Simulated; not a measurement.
Level of theory: DFT PBE, scalar-relativistic, plane waves, PAW. Settings: cutoff 420 eV, Γ-centred meshes spaced at most about 0.3 Å⁻¹, and about 0.25 Å⁻¹ or finer for metals (2π included), Gaussian smearing. Spin is collinear in cells that carry moments; the others ran without spin or lost their moments.

These are static total energies at zero pressure.

**Question.** Order these relaxed structures of Ca₃CrSe₄ by energy, lowest first, with the energy over the lowest of them.
A.
(parallel moments up to 3.8 μB)
```xyz
8
Lattice="5.8213 0.0000 0.0000 0.0000 5.8213 0.0000 0.0000 0.0000 5.8213" Properties=species:S:1:pos:R:3 pbc="T T T"
Ca    0.0000    2.9106    2.9106
Ca    2.9106    0.0000    2.9106
Ca    2.9106    2.9106    0.0000
Cr    0.0000    0.0000    0.0000
Se    2.9106    0.0000    0.0000
Se    0.0000    2.9106    0.0000
Se    0.0000    0.0000    2.9106
Se    2.9106    2.9106    2.9106
```

B.
(no moments)
```xyz
8
Lattice="5.7513 0.0000 0.0000 0.0000 5.7513 0.0000 0.0000 0.0000 5.7513" Properties=species:S:1:pos:R:3 pbc="T T T"
Ca    0.0000    2.8757    2.8757
Ca    2.8757    0.0000    2.8757
Ca    2.8757    2.8757    0.0000
Cr    0.0000    0.0000    0.0000
Se    2.8757    0.0000    0.0000
Se    0.0000    2.8757    0.0000
Se    0.0000    0.0000    2.8757
Se    2.8757    2.8757    2.8757
```

**Answer.** A (0 meV/atom), B (325 meV/atom). Forms: A Pm-3m; B Pm-3m. Counting Se atoms around Ca and Cr (those within 1.25 times the shortest such distance or 1.15 times the sum of covalent radii): A has Ca 6, Cr 6; B has Ca 6, Cr 6. Both come from invented guesses.

No Hubbard U is applied to the 3d shell of Cr. The magnetic state reached may not be the lowest. Cells relaxed within their symmetry can be saddle points. Some structure types and database cells were kept out of the candidates from the start, so a known form may be missing.
